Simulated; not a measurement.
# Equation of state of cobalt, simple cubic

All numbers below come from an electronic-structure code, DFT, PBEsol, plane waves (420 eV) with PAW, scalar-relativistic. (PAW data from PBE, frozen cores regenerated.)

The cell is scaled uniformly from the relaxed one, with fractional coordinates and shape fixed. Energies are extrapolated to zero smearing, pressures are those at the given smearing. Magnetic state: spin not included. It is not the lowest magnetic state of this structure.

```csv
V (Å³/atom),E − E₀ (meV/atom),P (GPa)
10.022,129.5,35.91
10.477,51.4,21.18
10.933,10.8,9.45
11.388,0.1,0.09
11.844,13.1,-7.36
12.299,45.1,-13.30
12.755,92.2,-18.01
```

Problem. Fit a third-order Birch-Murnaghan equation.

Solution. V₀ = 11.35 Å³/atom, B₀ = 211 GPa, B₀′ = 4.6.

Timing: 7 timed runs behind this (PBEsol equation of state) needed 0.76 to 1 s of wall time each (median 0.79 s), on 2 threads (processor not recorded). The program was a development build.
